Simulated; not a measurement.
The elements of this relaxed trial crystal are hidden behind letters.

```
lattice vectors (Å)
   7.4805    0.0000    0.0000
  -3.7403    6.4783    0.0000
   0.0000    0.0000    3.7451
fractional positions
X 0.5000 0.0000 0.5000
X 0.0000 0.5000 0.5000
X 0.5000 0.5000 0.5000
Z 0.0000 0.0000 0.0000
Q 0.3333 0.6667 0.0000
Q 0.6667 0.3333 0.0000
```

The calculation used DFT PBE, scalar-relativistic, plane waves, PAW. The final run on the 6-atom cell used 420 eV, a Γ-centred 6×6×10 mesh, 0.10 eV smearing and no spin polarisation.

```
Space group                               : P6/mmm (No. 191)
Conventional cell                         : a = 7.481 Å, c = 3.745 Å
Volume per atom                           : 30.25 Å³
Density                                   : 4.47 g/cm³
Formation energy                          : −0.65 eV/atom
Gap on the 6×6×10 mesh of the 6-atom cell : 0 eV (a metal)
```

Energies are uncorrected and count from the elements' standard states at the same level.

Question: X is an s-block element of period 5, Z is a d-block element of period 6 and Q is a p-block element of period 2. Which elements are they?

Answer: X = Rb, Z = Hg, Q = O, so the formula is Rb3HgO2. Density times volume gives a mean mass of 4.47 × 30.25/1.6605 = 81.4 u per atom, and this set has 81.5 u. Around Rb lie 4 O at 2.86 Å, 6 Rb at 3.74–3.75 Å and 4 Hg at 4.18 Å; Hg has 2 Hg at 3.75 Å and 12 Rb at 4.18 Å; O has 6 Rb at 2.86 Å. Other sets within the hints have nearly the same mass, so mass alone doesn't settle it; this one was computed.

These runs have no spin–orbit coupling, which can matter for Hg. An odd number of electrons in the primitive cell allows no gap without spin; a larger cell or a magnetic state could open one. The cell is a metal run without spin; a magnetic state may lie lower. Symmetry constrained the relaxation, so the result can be a saddle point.

Wall times with 6 atoms in the input, where recorded: PBE single point, 2.7 s; PBE cell relaxation (2 runs), 33 s to 2.4 min each. They ran on one thread of Arm Neoverse V2. Launch command: `dft run input.yaml --threads 1 --pin off --max-ram 2048MiB --backend cpu --events-out ev --progress --plain --runs-dir out`. The times give a sense of scale, and aren't a controlled comparison. The hosts were shared, and the program was a development build.
